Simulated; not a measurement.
An input:

```yaml
crystal:
  lattice:
    - [2.6178211528, 0.0, 0.0]
    - [-1.3089105764, 2.2670996209, 0.0]
    - [0.0, 0.0, 4.3558466212]
  atoms:
    - { symbol: C, position: [0.3333333333, 0.6666666667, 0.062700002] }
    - { symbol: C, position: [0.6666666667, 0.3333333333, 0.562700002] }
    - { symbol: C, position: [0.3333333333, 0.6666666667, 0.437299998] }
    - { symbol: C, position: [0.6666666667, 0.3333333333, 0.937299998] }
hamiltonian:
  xc: revpbe
  pseudopotentials:
    kind: paw
    paw:
      C: "pseudopotentials/C.paw"
basis:
  ecutwfc: 420
  fft_grid_basis: typed
kpoints:
  mp_grid: { grid: [12, 12, 7], shift: [0, 0, 0] }
magnetization:
  spin_polarized: false
scf:
  occupations: { method: fermi_dirac, width: 0.05 }
  lower_state_search: "off"
output:
  stress: true
  write_density: true
  write_potential: true
  elf: true
  volumetric_format: npy
```

Terminal output

```
Engine: dft, aarch64-unknown-linux-gnu
Pseudopotentials: kind: paw
Pseudopotential: C, paw, valence charge 4, recommended cutoff 420 eV (normal) 
Functional definition: revPBE
  parameter kappa = 1.245
  parameter beta = 0.06672455060314922
  exchange = pbe_x(kappa = kappa, mu = beta*pi^2/3)
  correlation = pbe_c(beta = beta)
Crystal: 4 atoms, lattice volume = 25.851 Å³
Basis set: ecut = 420 eV, 537 PW (Γ)
Bands: 12, of which v1, the nominal top of the filled ones, is band 8 counted from 1 (7 counted from 0)
Symmetry: 24 space group operations
Space group: P63/mmc (ITA 194), of the structure as read, at distance tolerance 3.0e-5 Å
k-points: 76 of 1008
Non-local potential: C, projectors of the file, l = 0: 2, l = 1: 2, l = 2: 1
PAW form: soft (Blöchl's): semilocal exchange-correlation on the pseudo side does not see the compensation charge
PAW frozen core: C, regenerated for the run's functional, and the local potential with it (the file was generated under x = pbe(κ = 0.804, μ = 0.2195149727645171), c = pbe(β = 0.06672455060314922))
PAW one-centre angular grid: C, 110 points (default); XC on 64 Gauss nodes
Initial density: superposition of atomic densities (neutral atoms: chi_scale 0, normalization atom), corrected by the library's trained network
Initial wavefunctions: pseudopotential atomic-orbital guess
Functional: x = revpbe(κ = 1.245, μ = 0.2195149727645171), c = pbe(β = 0.06672455060314922)
SCF iter   1: F=—  HF=-1006.370859 eV  |F-HF|=—  |Δ(HF+E_count)|=         —  Δρ=3.79e-3  dr2=1.16e-3  ethr=1.77e-3  ⟨swp⟩=5.1  Hψ=5142  notcnv=0
SCF iter   2: F=—  HF=-1006.371006 eV  |F-HF|=—  |Δ(HF+E_count)|=   1.47e-4  Δρ=1.86e-3  dr2=2.89e-4  ethr=7.28e-6  ⟨swp⟩=1.8  Hψ=1751  notcnv=0
SCF iter   3: F=—  HF=-1006.371219 eV  |F-HF|=—  |Δ(HF+E_count)|=   2.13e-4  Δρ=1.03e-4  dr2=1.05e-6  ethr=1.80e-6  ⟨swp⟩=2.6  Hψ=1460  notcnv=0
SCF iter   4: F=—  HF=-1006.371222 eV  |F-HF|=—  |Δ(HF+E_count)|=   2.41e-6  Δρ=2.63e-5  dr2=5.74e-8  ethr=6.57e-9  ⟨swp⟩=2.1  Hψ=1477  notcnv=0
iter 5 did not close the SCF: its close was put off for the readings that it lacked (scf_convergence_deferred on its scf_iter line)
SCF iter   5: F=-1006.371222 eV  HF=-1006.371222 eV  |F-HF|=2.74e-9  |Δ(HF+E_count)|=   1.36e-7  Δρ=2.34e-6  dr2=9.54e-10  ethr=3.59e-10  ⟨swp⟩=2.1  Hψ=1465  notcnv=0
SCF iter   6: F=-1006.371222 eV  HF=-1006.371222 eV  |F-HF|=2.56e-11  |Δ(HF+E_count)|=   3.23e-9  Δρ=3.66e-7  dr2=2.09e-11  ethr=5.96e-12  ⟨swp⟩=5.1  Hψ=4770  notcnv=0
SCF 1 converged in 6 iterations: F = -1006.371222 eV  dr2 = 2.09e-11
SCF converged after 6 iterations
Free energy (F): -1006.371222 eV
Harris-Foulkes:  -1006.371222 eV  (|F-HF|=2.56e-11)
Internal energy: -1006.371222 eV  (E = F + TS)
E sigma→0 (E₀):  -1006.371222 eV
Fermi energy:    13.283103 eV
--- Per-component energies (eV) ---
  E_band       = 46.837695
  E_kinetic    = 351.879856
  E_local      = -263.708251  (includes V_loc(G=0)·N_el)
  E_nonlocal   = 102.193429
  E_hartree    = 58.097028
  E_xc         = -190.695354
  E_vxc        = -236.232618  (∫ρ·V_xc dr)
  E_paw        = -398.700569  (= ΣΔE_a)
  E_vpaw       = -23.488754  (= ΣTr[D̂ρ^β])
  E_aug_tail   = 0.000030  (compensation charges beyond the density's cutoff)
  E_ewald      = -665.390720
  E_core_change = -0.046670  (= ΣΔE_core)
  E_smearing   = -0.000000  (= −TS)
  E_closure    = 0.000000  (closes the sum)
  Σ components = -1006.371222   (vs F -1006.371222, Δ=0.00e0)
--- Stress (GPa, compression-positive) ---
      -38.519950       0.000000       0.000000
        0.000000     -38.519950       0.000000
        0.000000       0.000000     -39.038553
  P = ⅓ Tr σ = -38.6928 GPa (-386.928 kbar)
--- Band table (eV; the first three rows and the last of 76) ---
  k-point 0: bands = ["-8.7095", "-3.8329", "-0.8685", "8.6888", "8.6888", "11.0178", "11.3979", "11.3979", "16.1592", "16.1592", "16.4264", "17.9472"]
  k-point 1: bands = ["-8.5836", "-4.5228", "0.0364", "8.7844", "8.7844", "10.1747", "11.1893", "11.1893", "16.3934", "16.3934", "16.8825", "17.9690"]
  k-point 2: bands = ["-8.2072", "-5.6740", "1.8241", "8.3086", "9.0672", "9.0672", "10.6827", "10.6827", "16.9895", "16.9895", "17.5873", "18.0215"]
  k-point 75: bands = ["-1.5601", "-1.5601", "-0.0029", "-0.0029", "2.7631", "3.5064", "7.4991", "7.4991", "18.0537", "18.0537", "19.0849", "21.3131"]
```

Launched by

```sh
dft run input.yaml --threads 2 --pin off --max-ram 5120MiB --backend cpu --events-out ev --progress --plain --runs-dir out
```

On 2 threads of Arm Neoverse V1 (shared host) this took about 1.1 s of wall time and 1.9 s of CPU time.
